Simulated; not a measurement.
Calculated with an electronic-structure code: TiMnF$_{6}$, settings compared

Launch command:

```bash
dft run input.yaml --threads 1 --pin off --max-ram 2560MiB --backend cpu --events-out ev --progress --plain --runs-dir out
```

input.yaml:

```yaml
crystal:
  lattice:
    - [5.029114, 0.002274, -0.115252]
    - [-2.395836, 4.26879, 0.092399]
    - [2.401768, 1.490112, 4.574865]
  atoms:
    - { symbol: F, position: [0.867466, 0.703051, 0.714642] }
    - { symbol: F, position: [0.176759, 0.298058, 0.251768] }
    - { symbol: Ti, position: [0.028811, 0.490942, 0.504833] }
    - { symbol: F, position: [0.520987, 0.146372, 0.751428] }
    - { symbol: F, position: [0.467753, 0.849047, 0.265854] }
    - { symbol: F, position: [0.129615, 0.410882, 0.737176] }
    - { symbol: F, position: [0.869251, 0.604392, 0.273636] }
    - { symbol: Mn, position: [0.997987, 0.00664, 0.009752], spin: -4.1 }
kpoints:
  mp_grid: { grid: [5, 5, 4], shift: [0.0, 0.0, 0.5] }
magnetization:
  spin_polarized: true
scf:
  occupations: { method: gaussian, width: 0.1148 }
hamiltonian:
  pseudopotentials: { kind: paw }
  xc: pbe
  hubbard:
    sites:
      - { species: Mn, l: d, u_eff: 2.92 }
      - { species: Ti, l: d, u_eff: 5.77 }
    projectors: all-electron-ortho-atomic
basis:
  ecutwfc: 420
output:
  forces: true
  stress: true
  eigenvalues: true
  write_density: true
  write_potential: true
  elf: true
  volumetric_format: npy
```

Origin of the cell: a cell with some sites substituted, so it need not be a known compound.

Output of this run (shortened):

```
F: projections on atomic orbitals take those of the free atom [He] 2s2 2p5, of charge +0.00 (hamiltonian.pseudopotentials.projection_atoms); the dataset's partial waves leave at most 1.6e-8 o […]
Ti: projections on atomic orbitals take those of the free atom [Ne] 3s2 3p6 3d2 4s2, of charge +0.00 (hamiltonian.pseudopotentials.projection_atoms); the dataset's partial waves leave at most […]
Mn: projections on atomic orbitals take those of the free atom [Ne] 3s2 3p6 3d5 4s2, of charge +0.00 (hamiltonian.pseudopotentials.projection_atoms); the dataset's partial waves leave at most […]
Pseudopotentials: kind: paw
Pseudopotential: F, paw, valence charge 7, recommended cutoff 420 eV (normal), F.paw
Pseudopotential: Ti, paw, valence charge 12, recommended cutoff 420 eV (normal), Ti.paw
Pseudopotential: Mn, paw, valence charge 15, recommended cutoff 420 eV (normal), Mn.paw
Functional definition: PBE
  exchange = pbe_x(kappa = kappa, mu = beta*pi^2/3)
  correlation = pbe_c(beta = beta)
Crystal: 8 atoms, lattice volume = 99.140 Å³
Basis set: ecut = 420 eV, 1925 PW (Γ), exchange–correlation on 72×72×72 points (8 copies of the dense FFT grid, shifted against one another)
[… 12 lines left out …]
Initial density: superposition of atomic densities (chi_scale 0.1, normalization cell, long waves kept (reshape's long-wave potential 0.04 eV rms))
Starting moments: Σ|m| = 4.1 μB on 1 of 8 sites
Functional: x = pbe(κ = 0.804, μ = 0.219515), c = pbe(β = 0.066725)
SCF iter   1: F=—  HF=-11271.207800 eV  Δρ=4.11e-1  dr2=3.42e2  dr2_m=1.80e1  M=-0.778 μB ∫|m|=0.866 μB
SCF iter   2: F=—  HF=-11251.529318 eV  Δρ=1.16e-1  dr2=1.30e1  dr2_m=3.25e0  M=-5.000 μB ∫|m|=5.000 μB  defer=223
SCF iter   3: F=—  HF=-11248.592380 eV  Δρ=4.50e-2  dr2=3.99e0  dr2_m=6.58e-2  M=-5.000 μB ∫|m|=5.007 μB  defer=280
SCF iter   4: F=—  HF=-11248.627425 eV  Δρ=1.61e-2  dr2=3.73e-1  dr2_m=6.53e-2  M=-5.000 μB ∫|m|=5.008 μB  defer=294
SCF iter   5: F=—  HF=-11249.105011 eV  Δρ=1.02e-2  dr2=1.62e-1  dr2_m=3.27e-2  M=-5.000 μB ∫|m|=5.009 μB  defer=293
[… 3 lines left out …]
SCF iter   9: F=—  HF=-11249.655931 eV  Δρ=1.69e-4  dr2=1.64e-4  dr2_m=9.26e-7  M=-5.000 μB ∫|m|=5.010 μB  defer=280
SCF iter  10: F=—  HF=-11249.656079 eV  Δρ=6.74e-5  dr2=1.55e-5  dr2_m=6.81e-8  M=-5.000 μB ∫|m|=5.010 μB  defer=280
SCF iter  11: F=—  HF=-11249.656087 eV  Δρ=5.23e-5  dr2=3.50e-6  dr2_m=4.65e-7  M=-5.000 μB ∫|m|=5.010 μB  defer=280
SCF iter  12: F=—  HF=-11249.656087 eV  Δρ=9.46e-6  dr2=2.34e-7  dr2_m=7.02e-9  M=-5.000 μB ∫|m|=5.010 μB  defer=280
SCF iter  13: F=-11249.656087 eV  HF=-11249.656087 eV  Δρ=3.51e-6  dr2=3.19e-8  dr2_m=2.31e-10  M=-5.000 μB ∫|m|=5.010 μB
SCF 1 converged in 13 iterations: F = -11249.656087 eV  dr2 = 3.19e-8
SCF converged after 13 iterations
Magnetization: -5.0000 μB (32.0000 up, 37.0000 down)
Absolute magnetization: 5.0098 μB (∫|ρ↑−ρ↓|, with the PAW one-centre terms)
Spin contamination: 0.0041 ħ² per cell (⟨S²⟩ above its minimum at these occupations)
Per-site moments (μB) at R_I (Å): [(-0.013555, 0.731450), (-0.021497, 0.740285), (-0.034216, 0.673947), (-0.024970, 0.808806), (-0.018501, 0.739356), (-0.014107, 0.673947), (-0.030506, 0.797022), (-4.117327, 0.831177)]
Free energy (F): -11249.656087 eV
Harris-Foulkes:  -11249.656087 eV  (|F-HF|=6.78e-9)
Internal energy: -11249.656087 eV  (E = F + TS)
E sigma→0 (E₀):  -11249.656087 eV
Fermi energy:    6.538461 eV
--- Per-component energies (eV) ---
  E_band       = -861.920905
  E_kinetic    = 1819.571407
  E_local      = -7544.166423  (includes V_loc(G=0)·N_el)
  E_nonlocal   = 698.971887
  E_hartree    = 2961.412170
  E_xc         = -688.286709
  E_vxc        = -878.771003  (∫ρ·V_xc dr)
  E_hubbard    = 4.745567  (on-site DFT+U / exact-exchange correction)
  E_vhub       = -3.639056  (the Hubbard potential's part of the band-sum identity)
  E_paw        = -3558.914557  (= ΣΔE_a)
  E_vpaw       = -876.719954  (= ΣTr[D̂ρ^β])
  E_aug_tail   = 0.012643  (compensation charges beyond the density's cutoff)
  E_ewald      = -4943.002073
  E_smearing   = -0.000000  (= −TS)
[… 6 lines left out …]
  atom   5  F      0.788409     2.048126    -1.201733
  atom   6  F      5.851862     0.016727     4.576549
  atom   7  F     -0.561875    -0.335649    -0.656743
  atom   8  Mn     0.688014    -0.818442    -0.005334
  max |Σ_I F_I| component: 8.93e-5 eV/Å
--- Stress (GPa, compression-positive) ---
       21.895111      -4.262387       9.651954
       -4.262387      19.898278       1.211055
        9.651955       1.211055      22.796271
  P = ⅓ Tr σ = 21.5299 GPa (215.299 kbar)
Occupation matrices written to <dir>
```

The same input was run again with these changes:

1. `scf.initial_density.chi_scale` default → 0.3; `accuracy` default → medium
2. `scf.occupations.width` 0.1148 → 0.01; `scf.occupations.method` gaussian → methfessel_paxton; `scf.convergence.dr2_threshold` default → 1.0e-09
3. `scf.occupations.width` 0.1148 → 0.005
4. `scf.mixing.preconditioner` default → ldos

```
 run        end  SCF iterations  P (GPa)  max force component (eV/Å)  moment (μB)  ΔE(σ→0) (meV/atom)
base  converged              13    21.53                       6.679         5.00                   0
   1  converged              17    21.53                       6.679         5.00                0.00
   2  converged              16    21.53                       6.679         5.00                0.00
   3  converged              14    21.53                       6.679         5.00                0.00
   4  converged              15    21.53                       6.679         5.00                0.00
```

Energies are compared only where functional, datasets, charge and starting cell are the same.

Caveats of the base run: one start, so the magnetic state may not be the lowest; the given cell is far from equilibrium, with atoms too close or a volume far off.

Time of the base run: 42 s on 1 thread of Intel(R) Xeon(R) 6975P-C (Granite Rapids), with other jobs on the host, peak memory 0.71 GiB, from the program's own first density.
